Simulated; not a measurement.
# BaSnO3: the cost of one run

Program: an electronic-structure code. Level of theory: DFT PBEsol, scalar-relativistic, plane waves, PAW. These are calculated values, not measurements.

## Step 1: The starting structure

It takes space group Pm-3m (No. 221, cubic). Conventional cell: a = 4.109 Å, b = 4.109 Å, c = 4.109 Å, α = 90.00°, β = 90.00°, γ = 90.00°. Around Ba (site symmetry m-3m) lie 12 O at 2.91 Å. Sn (site symmetry m-3m) has 6 O at 2.05 Å as nearest neighbours. O (site symmetry 4/mmm) has 2 Sn at 2.05 Å and 4 Ba at 2.91 Å as nearest neighbours.

Coordinates:

```
CELL_PARAMETERS angstrom
4.10850 0.00000 0.00000
0.00000 4.10850 0.00000
0.00000 0.00000 4.10850
ATOMIC_POSITIONS crystal
Ba 0.50000 0.50000 0.50000
Sn 0.00000 0.00000 0.00000
O 0.50000 0.00000 0.00000
O 0.00000 0.50000 0.00000
O 0.00000 0.00000 0.50000
```

The structure comes from the Crystallography Open Database.

## Step 2: A distortion that keeps the symmetry

What differs from the listed cell: strain xx, yy, zz, yz, xz, xy = +4.0, +4.0, +4.0, +0.0, +0.0, +0.0 %.

File input.yaml:

```yaml
crystal:
  lattice:
    - [4.2744834, 0.0, 0.0]
    - [0.0, 4.2744834, 0.0]
    - [0.0, 0.0, 4.2744834]
  atoms:
    - { symbol: Ba, position: [0.5, 0.5, 0.5] }
    - { symbol: Sn, position: [0.0, 0.0, 0.0] }
    - { symbol: O, position: [0.5, 0.0, 0.0] }
    - { symbol: O, position: [0.0, 0.5, 0.0] }
    - { symbol: O, position: [0.0, 0.0, 0.5] }
basis:
  ecutwfc: 420
kpoints:
  mp_grid: { grid: [8, 8, 8] }
hamiltonian:
  xc: pbesol
scf:
  occupations: { method: gaussian, width: 0.02 }
output:
  forces: true
  stress: true
  eigenvalues: true
  populations: true
```

Launch:

```
$ dft run input.yaml --threads 2 --pin off --max-ram 6144MiB --backend cpu --events-out ev --progress --plain --runs-dir out
```

**Question.** How long does this run take on 2 threads of Intel Xeon Platinum 8375C at 2.90GHz (Ice Lake), shared host, and how much memory does it need?

About 5.8 s, with a peak of 0.44 GiB.
